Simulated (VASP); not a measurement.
From VASP inputs to the unnamed code: SnS (strained rocksalt)

INCAR

```
SIGMA = 0.02
ENCUT = 520
EDIFF = 1E-7
NSW = 0
LREAL = .FALSE.
ISIF = 2
ISMEAR = -1
IBRION = -1
LCHARG = .FALSE.
GGA = PE
NELM = 120
LWAVE = .FALSE.
LASPH = .TRUE.
PREC = Accurate
NBANDS = 17
```

KPOINTS

```
KPOINTS created by Atomic Simulation Environment
0
Gamma
8 8 8
0 0 0
```

KPOINTS_OPT

```
special points
9
Reciprocal
0.0000000000 0.0000000000 0.0000000000 1
0.5000000000 0.0000000000 0.5000000000 1
0.6250000000 0.2500000000 0.6250000000 1
0.3750000000 0.3750000000 0.7500000000 1
0.5000000000 0.5000000000 0.5000000000 1
0.5000000000 0.2500000000 0.7500000000 1
0.5000000000 0.4750000000 0.5250000000 1
0.4681800000 0.4991050000 -0.4687500000 1
-0.0623370000 -0.0102540000 0.4547530000 1
```

POSCAR

```
Sn S
 1.0000000000000000
     0.0390051395000000    2.9135347076000002    2.9135347076000002
     2.9135347076000002    0.0390051395000000    2.9135347076000002
     2.9135347076000002    2.9135347076000002    0.0390051395000000
 Sn  S
   1   1
Cartesian
  0.0000000000000000  0.0000000000000000  0.0000000000000000
  2.9330372773499995  2.9330372773499995  2.9330372773500000
```

VASP ran with the recommended PBE PAW datasets (20 valence electrons in the cell).

Translate these files to an unnamed-code input.



```yaml
crystal:
  lattice:
    - [0.0390051395, 2.9135347076, 2.9135347076]
    - [2.9135347076, 0.0390051395, 2.9135347076]
    - [2.9135347076, 2.9135347076, 0.0390051395]
  atoms:
    - { symbol: Sn, position: [0.0, 0.0, 0.0] }
    - { symbol: S, position: [0.5, 0.5, 0.5] }
kpoints:
  mp_grid: { grid: [8, 8, 8] }
  band_path:
    path:
      - [0.0, 0.0, 0.0]
      - [0.5, 0.0, 0.5]
      - [0.625, 0.25, 0.625]
      - [0.375, 0.375, 0.75]
      - [0.5, 0.5, 0.5]
      - [0.5, 0.25, 0.75]
      - [0.5, 0.475, 0.525]
      - [0.46818, 0.499105, -0.46875]
      - [-0.062337, -0.010254, 0.454753]
    npoints: 1
hamiltonian:
  xc: pbe
scf:
  occupations: { method: fermi_dirac, width: 0.02 }
  n_extra_bands: 4
output:
  forces: true
  stress: true
  eigenvalues: true
```

Other inputs would serve too.

```
                                                        VASP                            unnamed
gap between bands v and c  -0.15 eV (bands overlap: a metal)  -0.15 eV (bands overlap: a metal)
         least direct gap                            0.00 eV                            0.00 eV
                 pressure                            1.6 GPa                            1.7 GPa
```

The two codes use different PAW datasets and cutoffs. VASP's cell holds 20 valence electrons and the unnamed code's 20. The unnamed code's stress includes a Pulay correction; VASP's doesn't.

Cost: the PBE single point behind this (2 atoms in its input) took 35 s on one MPI rank of Intel Xeon Platinum 8488C. The command was `mpirun -np 1 vasp_std`. The host was shared with other jobs.
